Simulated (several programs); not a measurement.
# BeS (wurtzite) from semi-empirical methods to plane-wave DFT

BeS in the wurtzite structure, relaxed with r2SCAN in the unnamed code, was computed with several methods. The symmetry is P6_3mc (No. 186, hexagonal); conventional cell a = 3.434 Å, c = 5.660 Å, 14.45 Å³ an atom. Around Be lie 4 S at 2.11–2.12 Å; around S lie 4 Be at 2.11–2.12 Å. The structure was generated, not taken from experiment, and needn't be the ground state; spin polarisation is off.

```cif
data_structure
_symmetry_space_group_name_H-M 'P 1'
_symmetry_Int_Tables_number 1
_cell_length_a 3.4341
_cell_length_b 3.4341
_cell_length_c 5.6604
_cell_angle_alpha 90.000
_cell_angle_beta 90.000
_cell_angle_gamma 120.000
_cell_volume 57.81
loop_
_atom_site_label
_atom_site_type_symbol
_atom_site_fract_x
_atom_site_fract_y
_atom_site_fract_z
_atom_site_occupancy
Be1 Be 0.33333 0.66667 0.00051 1
Be2 Be 0.66667 0.33333 0.50051 1
S1 S 0.33333 0.66667 0.37449 1
S2 S 0.66667 0.33333 0.87449 1
```

Gaps and times are for a single point on this cell; volume and bulk modulus come from each method's own relaxation or energy curve at fixed shape, which is too stiff where a cell has free coordinates or axes. Times are rough, from shared hosts (Arm Neoverse V1; Arm Neoverse V2), and each method has its own mesh and cell size. A double dagger marks a value from a curve with shape and coordinates held. PM6 (MOPAC), PM7 (MOPAC), GFN1-xTB (tblite), GFN2-xTB (tblite) treat a cluster of cells at its zone centre, which samples few k points: where these miss a band edge, the gap comes out too large for that reason alone. Gaps from k meshes are read at a limited set of points (mesh, symmetry points, PBE's band edges), so each method's own least gap may be somewhat smaller. xTB and the PM methods were fitted mostly to molecules, and can miss a solid's gap by electronvolts. Minimal bases can be far off for gaps. PBE/DZVP lies far from plane-wave PBE here, an effect of basis or sampling. Times of the plane-wave ladder aren't listed, since it ran on unlike processors and cards. GLLB-SC's gap includes the derivative discontinuity. G0W0 is at finite bands, cutoff and mesh. d marks a direct gap, i an indirect one (no mark: not told apart), a dash a value that wasn't computed or didn't pass its checks.

| method | kind | gap (eV) | own volume (Å³/atom) | bulk modulus (GPa) | atoms computed | processor time |
| --- | --- | --- | --- | --- | --- | --- |
| PBEsol | semilocal | – | 14.17 | – | 4 | – |
| light PBE (260 eV and a coarse mesh) | light plane-wave | 3.70 i | 14.52‡ | 93‡ | 4 | 0.88 s |
| GFN1-xTB (tblite) | tight binding | 2.21 | 14.55‡ | 105‡ | cluster | – |
| PBE/single zeta (GPAW) | small basis | 4.58 d | – | – | 4 | – |
| PBE | semilocal | 3.69 i | 14.51 | 93‡ | 4 | – |
| LDA | semilocal | 3.47 i | 13.81 | – | 4 | – |
| GFN2-xTB (tblite) | tight binding | 5.32 | 15.59‡ | 75‡ | cluster | – |
| PBE/SZV (CP2K) | small basis | 4.11 d | – | – | 4 | – |
| PM6 (MOPAC) | semi-empirical | 8.72 | – | – | cluster | – |
| r2SCAN | semilocal | 4.09 i | 14.45 | 97‡ | 4 | – |
| GLLB-SC (GPAW) | model potential | 5.71 | – | – | 4 | – |
| PM7 (MOPAC) | semi-empirical | 7.73 | – | – | cluster | – |
| PBE/DZVP (CP2K) | small basis | 4.69 i | – | – | 4 | – |
| PBE0 | hybrid | 5.36 i | – | – | 4 | – |
| HSE06 | hybrid | 4.65 i | 14.31 | – | 4 | – |
| Hartree-Fock | exact exchange | 11.02 i | – | – | 4 | – |
| G0W0@LDA (140 eV screening cutoff) | many-body | 4.92 | – | – | 4 | – |
| DDH-PBE0 | hybrid | 4.96 i | – | – | 4 | – |
| r2SCAN0 | hybrid | 5.60 i | – | – | 4 | – |
| G0W0@r2SCAN (140 eV screening cutoff) | many-body | 5.23 | – | – | 4 | – |
| G0W0@PBE (220 eV screening cutoff) | many-body | 5.10 | – | – | 4 | – |

Against HSE06 (4.65 eV) and with closed or daggered gaps left aside, the nearest gap at the points sampled is that of PBE/DZVP (CP2K) (+0.04 eV) and the farthest that of Hartree-Fock (+6.37 eV). HSE06 is only a yardstick of convenience: for gaps this wide it usually falls short of measured ones, so a larger value can be the better one.

Volumes against r2SCAN's: PBEsol -1.9 %, PBE +0.4 %, LDA -4.4 %, HSE06 -1.0 %.
